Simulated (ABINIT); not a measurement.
# GaF (P-1) in ABINIT: single point with LDA

Aim: the single point of GaF with LDA.

Program: ABINIT 10.8.3 (patched build). These are calculated values, not measurements. Logs are shortened: lines on timing, memory, paths and dates and some standing lists are left out, and cuts for length are marked. The log counts tension as positive stress, the text compression.

### 1 The cell of the first run

The typed cell holds 2 atoms: a = 3.139 Å, b = 3.185 Å, c = 3.176 Å, α = 89.09°, β = 89.57°, γ = 91.18°.

The cell was built by a generator and needn't be a form met in nature.

### 2 Single point, LDA (cell strained at random)

Contents of run.abi:

```
# Pseudopotentials
pp_dirpath "./"
pseudos "Ga.upf, F.upf"

# Structure
acell 3*1.0 Angstrom
rprim
     3.1384880000    -0.0326190000     0.0118750000
    -0.0326190000     3.1845690000     0.0252180000
     0.0118750000     0.0252180000     3.1754740000
ntypat 2
znucl 31 9
natom 2
typat 1 2
xred
     0.0000000000     0.0000000000     0.0000000000
     0.5000000000     0.5000000000     0.5000000000
chkprim 0
chksymtnons 0
tolsym 1.0e-6

# Plane-wave basis
ecut 1088.455450 eV

# k points
kptopt 1
ngkpt 6 6 6
nshiftk 1
shiftk 0.0 0.0 0.0

# Exchange and correlation
ixc 7

# Bands and occupations
nband 14
occopt 3
tsmear 0.05 eV

# SCF cycle
nstep 100
tolvrs 1.0e-10

# Output
iomode 3
prtwf 0
prteig 0
prtebands 0
enunit 1
prtden 1
prtvha 1
prtvclmb 1
prtpot 1
prtelf 1
```

Potentials or basis: PseudoDojo NC SR LDA v0.4.1 standard.

Started as:

```bash
abinit run.abi > log 2>&1
```

run.abo:

```text
.Version 10.8.3 of ABINIT
 Symmetries : space group P-1 (#  2); Bravais aP (primitive triclinic)
================================================================================
 Values of the parameters that define the memory need of the present run
     intxc =       0    ionmov =       0      iscf =       7    lmnmax =       6
     lnmax =       6     mgfft =      36  mpssoang =       3    mqgrid =    3001
     natom =       2  nloc_mem =       1    nspden =       1   nspinor =       1
    nsppol =       1      nsym =       2    n1xccc =    2501    ntypat =       2
    occopt =       3   xclevel =       1
       mpw =        2600          nfft =       46656          nkpt =         112
================================================================================
================================================================================

--------------------------------------------------------------------------------
------------- Echo of variables that govern the present computation ------------
--------------------------------------------------------------------------------
 -outvars: echo values of preprocessed input variables --------
            acell      1.8897261259E+00  1.8897261259E+00  1.8897261259E+00 Bohr
              amu      6.97230000E+01  1.89984032E+01
          chkprim           0
      chksymtnons           0
             ecut      4.00000000E+01 Hartree
           enunit           1
                       outvar_i_n : Printing only first  50 k-points.
              ixc           7
                       outvar_i_n : Printing only first  50 k-points.
         kptrlatt        6    0    0      0    6    0      0    0    6
          kptrlen      3.55874732E+01
            natom           2
            nband          14
            ngfft          36      36      36
             nkpt         112
            nstep         100
             nsym           2
           ntypat           2
                       prtocc : prtvol=0, do not print more k-points.
           occopt           3
        prtebands           0
           prteig           0
           prtelf           1
           prtpot           1
         prtvclmb           1
           prtvha           1
            prtwf           0
            rprim      3.1384880000E+00 -3.2619000000E-02  1.1875000000E-02
                      -3.2619000000E-02  3.1845690000E+00  2.5218000000E-02
                       1.1875000000E-02  2.5218000000E-02  3.1754740000E+00
          spgroup           2
           tolsym      1.00000000E-06
           tolvrs      1.00000000E-10
           tsmear      1.83746611E-03 Hartree
            typat      1  2
                       outvars : Printing only first  50 k-points.
           xangst      0.0000000000E+00  0.0000000000E+00  0.0000000000E+00
                       1.5588720000E+00  1.5885840000E+00  1.6062835000E+00
            xcart      0.0000000000E+00  0.0000000000E+00  0.0000000000E+00
                       2.9458411453E+00  3.0019886880E+00  3.0354358956E+00
             xred      0.0000000000E+00  0.0000000000E+00  0.0000000000E+00
                       5.0000000000E-01  5.0000000000E-01  5.0000000000E-01
            znucl       31.00000    9.00000

================================================================================

 chkinp: Checking input parameters for consistency.

================================================================================
== DATASET  1 ==================================================================

--- !DatasetInfo
iteration_state: {dtset: 1, }
dimensions: {natom: 2, nkpt: 112, mband: 14, nsppol: 1, nspinor: 1, nspden: 1, mpw: 2600, }
cutoff_energies: {ecut:  40.0, pawecutdg:  -1.0, }
electrons: {nelect:   2.00000000E+01, charge:   0.00000000E+00, occopt:   3.00000000E+00, tsmear:   1.83746611E-03, }
meta: {optdriver: 0, ionmov: 0, optcell: 0, iscf: 7, paral_kgb: 0, }
...

 Exchange-correlation functional for the present dataset will be:
  LDA: Perdew-Wang 92 LSD fit to Ceperley-Alder data - ixc=7
  J.P.Perdew and Y.Wang, PRB 45, 13244 (1992)

 Real(R)+Recip(G) space primitive vectors, cartesian coordinates (Bohr,Bohr^-1):
 R(1)=  5.9308828 -0.0616410  0.0224405  G(1)=  0.1686294  0.0017323 -0.0006444
 R(2)= -0.0616410  6.0179632  0.0476551  G(2)=  0.0017323  0.1661974 -0.0013263
 R(3)=  0.0224405  0.0476551  6.0007762  G(3)= -0.0006444 -0.0013263  0.1666581
 Unit cell volume ucvol=  2.1413928E+02 bohr^3
 Angles (23,13,12)=  8.90935393E+01  8.95737161E+01  9.11805543E+01 degrees

 getcut: wavevector=  0.0000  0.0000  0.0000  ngfft=  36  36  36
         ecut(hartree)=     40.000   => boxcut(ratio)=   2.10169

--- Pseudopotential description ------------------------------------------------
- pspini: atom type   1  psp file is ./Ga.upf
12 -1012 2 -1 1858                            pspcod,pspxc,lmax,lloc,mmax
     nproj     2     2     2

- pspini: atom type   2  psp file is ./F.upf
12 -1012 2 -1 824                             pspcod,pspxc,lmax,lloc,mmax
     nproj     2     2     1

   5.90592673E+02                                ecore*ucvol(ha*bohr**3)
--------------------------------------------------------------------------------

================================================================================

--- !BeginCycle
iteration_state: {dtset: 1, }
solver: {iscf: 7, nstep: 100, nline: 4, wfoptalg: 0, }
tolerances: {tolvrs: 1.00E-10, }
...

     iter   Etot(hartree)      deltaE(h)  residm     vres2
 ETOT  1  -100.14328766209    -1.001E+02 8.142E-01 5.246E+02
 ETOT  2  -100.55799813790    -4.147E-01 1.755E-01 1.297E+03
 ETOT  3  -100.93947138432    -3.815E-01 1.766E-02 2.718E+01
 ETOT  4  -100.94588143669    -6.410E-03 8.795E-03 6.385E+00
 ETOT  5  -100.94710729028    -1.226E-03 1.286E-03 1.120E-01
 ETOT  6  -100.94714645707    -3.917E-05 1.199E-03 1.234E-02
 ETOT  7  -100.94714796456    -1.507E-06 2.128E-04 9.152E-04
 ETOT  8  -100.94714821621    -2.516E-07 5.279E-04 1.693E-06
 ETOT  9  -100.94714821693    -7.213E-10 1.180E-04 1.693E-07
 ETOT 10  -100.94714821698    -5.068E-11 1.972E-04 2.694E-09
 ETOT 11  -100.94714821698    -9.948E-13 5.861E-05 5.599E-12

 At SCF step   11       vres2   =  5.60E-12 < tolvrs=  1.00E-10 =>converged.

 Compute ELF
--------------------------------------------------------------------------------

 Compute kinetic energy density

 Compute gradient of the electron density
 Electron Localization Function (ELF) [min:0;max:1]
)     Maximum=    8.5302E-01  at reduced coord.    0.3889    0.5833    0.5833
)     Minimum=    0.0000E+00  at reduced coord.    0.0000    0.0000    0.0000
   Integrated=    5.0376E+01

--------------------------------------------------------------------------------
 End of ELF section

 Cartesian components of stress tensor (hartree/bohr^3)
  sigma(1 1)=  2.07610663E-04  sigma(3 2)= -4.16776194E-06
  sigma(2 2)=  2.25040192E-04  sigma(3 1)= -1.95436719E-06
  sigma(3 3)=  2.21558796E-04  sigma(2 1)=  5.66358909E-06

--- !ResultsGS
iteration_state: {dtset: 1, }
comment   : Summary of ground state results
lattice_vectors:
- [  5.9308828,  -0.0616410,   0.0224405, ]
- [ -0.0616410,   6.0179632,   0.0476551, ]
- [  0.0224405,   0.0476551,   6.0007762, ]
lattice_lengths: [   5.93125,    6.01847,    6.00101, ]
lattice_angles: [ 89.094,  89.574,  91.181, ] # degrees, (23, 13, 12)
lattice_volume:   2.1413928E+02
convergence: {deltae: -9.948E-13, res2:  5.599E-12, residm:  5.861E-05, diffor: null, }
etotal    :  -1.00947148E+02
entropy   :   0.00000000E+00
fermie    :   8.96403373E-02
cartesian_stress_tensor: # hartree/bohr^3
- [  2.07610663E-04,   5.66358909E-06,  -1.95436719E-06, ]
- [  5.66358909E-06,   2.25040192E-04,  -4.16776194E-06, ]
- [ -1.95436719E-06,  -4.16776194E-06,   2.21558796E-04, ]
pressure_GPa:  -6.4158E+00
xred      :
- [  0.0000E+00,   0.0000E+00,   0.0000E+00, Ga]
- [  5.0000E-01,   5.0000E-01,   5.0000E-01,  F]
cartesian_forces: # hartree/bohr
- [ -0.00000000E+00,  -0.00000000E+00,  -0.00000000E+00, ]
- [ -0.00000000E+00,  -0.00000000E+00,  -0.00000000E+00, ]
force_length_stats: {min:   0.00000000E+00, max:   0.00000000E+00, mean:   0.00000000E+00, }
...

 Integrated electronic density in atomic spheres:
 ------------------------------------------------
 Atom  Sphere_radius  Integrated_density
    1        2.00000         10.71508223
    2        2.00000          6.90248335
================================================================================

 ----iterations are completed or convergence reached----

 Mean square residual over all n,k,spin=   16.488E-08; max=  58.615E-06
 reduced coordinates (array xred) for    2 atoms
       0.000000000000      0.000000000000      0.000000000000
       0.500000000000      0.500000000000      0.500000000000
 rms dE/dt=  0.0000E+00; max dE/dt=  0.0000E+00; dE/dt below (all hartree)
    1       0.000000000000      0.000000000000      0.000000000000
    2       0.000000000000      0.000000000000      0.000000000000

 cartesian coordinates (angstrom) at end:
    1      0.00000000000000     0.00000000000000     0.00000000000000
    2      1.55887200000000     1.58858400000000     1.60628350000000

 cartesian forces (hartree/bohr) at end:
    1     -0.00000000000000    -0.00000000000000    -0.00000000000000
    2     -0.00000000000000    -0.00000000000000    -0.00000000000000
 frms,max,avg= 0.0000000E+00 0.0000000E+00   0.000E+00  0.000E+00  0.000E+00 h/b

 cartesian forces (eV/Angstrom) at end:
    1     -0.00000000000000    -0.00000000000000    -0.00000000000000
    2     -0.00000000000000    -0.00000000000000    -0.00000000000000
 frms,max,avg= 0.0000000E+00 0.0000000E+00   0.000E+00  0.000E+00  0.000E+00 e/A
 length scales=  1.889726125908  1.889726125908  1.889726125908 bohr
              =  1.000000000000  1.000000000000  1.000000000000 angstroms
 Fermi (or HOMO) energy (eV) =   2.43924   Average Vxc (eV)= -10.66774
 Eigenvalues (   eV  ) for nkpt= 112  k points:
 kpt#   1, nband= 14, wtk=  0.00463, kpt=  0.0000  0.0000  0.0000 (reduced coord)
 -19.42981  -11.95993  -11.94856  -11.78647  -11.78448  -11.77970   -3.73813   -1.15378
  -1.08430   -1.02334   10.46265   10.55002   10.78233   11.95998
 prteigrs : prtvol=0 or 1, do not print more k-points.

--- !EnergyTerms
iteration_state     : {dtset: 1, }
comment             : Components of total free energy in Hartree
kinetic             :  7.85070120079867E+01
hartree             :  2.71911742779326E+01
xc                  : -2.58727263993120E+01
Ewald energy        : -6.38863284078586E+01
psp_core            :  2.75798385916288E+00
local_psp           : -7.89145912289285E+01
non_local_psp       : -4.07296645502478E+01
internal            : -1.00947140441265E+02
'-kT*entropy'       : -7.77571943032403E-06
total_energy        : -1.00947148216984E+02
total_energy_eV     : -2.74691184056265E+03
band_energy         : -6.17182862378419E+00
...

 Cartesian components of stress tensor (hartree/bohr^3)
  sigma(1 1)=  2.07610663E-04  sigma(3 2)= -4.16776194E-06
  sigma(2 2)=  2.25040192E-04  sigma(3 1)= -1.95436719E-06
  sigma(3 3)=  2.21558796E-04  sigma(2 1)=  5.66358909E-06

-Cartesian components of stress tensor (GPa)         [Pressure= -6.4158E+00 GPa]
- sigma(1 1)=  6.10811659E+00  sigma(3 2)= -1.22619790E-01
- sigma(2 2)=  6.62091104E+00  sigma(3 1)= -5.74994680E-02
- sigma(3 3)=  6.51848482E+00  sigma(2 1)=  1.66628544E-01

== END DATASET(S) ==============================================================
================================================================================

 -outvars: echo values of variables after computation  --------
            acell      1.8897261259E+00  1.8897261259E+00  1.8897261259E+00 Bohr
           etotal     -1.0094714822E+02
            fcart     -0.0000000000E+00 -0.0000000000E+00 -0.0000000000E+00
                      -0.0000000000E+00 -0.0000000000E+00 -0.0000000000E+00
            rprim      3.1384880000E+00 -3.2619000000E-02  1.1875000000E-02
                      -3.2619000000E-02  3.1845690000E+00  2.5218000000E-02
                       1.1875000000E-02  2.5218000000E-02  3.1754740000E+00
           strten      2.0761066323E-04  2.2504019212E-04  2.2155879579E-04
                      -4.1677619448E-06 -1.9543671943E-06  5.6635890932E-06
           xangst      0.0000000000E+00  0.0000000000E+00  0.0000000000E+00
                       1.5588720000E+00  1.5885840000E+00  1.6062835000E+00
             xred      0.0000000000E+00  0.0000000000E+00  0.0000000000E+00
                       5.0000000000E-01  5.0000000000E-01  5.0000000000E-01
 Calculation completed.
```

Run time: 64 s. Hardware: 1 thread of AMD EPYC 9R45 (Zen 5), shared host; peak memory 0.12 GiB.

What came out:

| Quantity | Value |
| --- | --- |
| Free energy | -2746.9118 eV |
| Pressure | -6.4 GPa |
| Band gap on the k mesh | 0.31 eV, indirect (least direct gap 1.01 eV) |
| Valence electrons inside the program's atomic spheres | Ga 10.72; F 6.90 |
